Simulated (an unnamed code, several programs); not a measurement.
Cd₂SO, ordered on the zincblende lattice (R3m) with 4 atoms a cell, relaxed with r2SCAN in the unnamed code (plane waves, PAW): the symmetry is R3m (No. 160, trigonal); a = 3.842 Å, c = 19.200 Å in the conventional setting, 20.46 Å³ an atom. O has 4 Cd at 2.18–2.29 Å; S has 4 Cd at 2.48–2.53 Å; Cd has 3 O at 2.29 Å and 1 S at 2.53 Å; Cd has 1 O at 2.18 Å and 3 S at 2.48 Å. The cell was then scaled with its shape and fractional coordinates held, which makes it stiffer than a relaxed compression. No spin polarisation and no zero-point or thermal motion; the cell was built from a prototype and may be hypothetical.

```
V (Å³/atom)  E (meV/atom)
     19.230         20.36
     19.844          4.78
     20.458          0.00
     21.685         16.41
```

Task: Pass a cubic E = c₀ + c₁u + c₂u² + c₃u³, with u = V − 20.304 Å³, through these points.

Result: c₀ = 0.27, c₁ = -3.699, c₂ = 12.733, c₃ = -1.1530 (meV and Å³).

Task: Where is the minimum, and what bulk modulus follows?

Result: dE/du = 0 at u = +0.148, so V₀ = 20.45 Å³. B = V₀ d²E/dV² = 20.45 × (2c₂ + 6c₃u) = 20.45 × 24.440 = 500 meV/Å³, and 1 meV/Å³ is 0.16022 GPa: 80 GPa. A third-order Birch-Murnaghan fit to all five points gives 20.46 Å³ and 79 GPa.

Task: Predict the energy and the pressure at the withheld volume, 21.072 Å³.

Result: With u = +0.768: E ≈ 4.42 meV and P = −dE/dV ≈ -2.21 GPa. The run gives 4.33 meV and, from its stress, -2.20 GPa.

Timing: 5 of the runs behind this (r2SCAN single point; inputs of 4 atoms) took 16 to 19 s of wall time each (median 17 s), on 2 threads of Arm Neoverse N1. Launch command: `dft run input.yaml --threads 2 --pin off --max-ram 2764MiB --backend cpu --events-out ev --progress --plain --runs-dir out`. The hosts were shared with other jobs. The unnamed code was a development build.
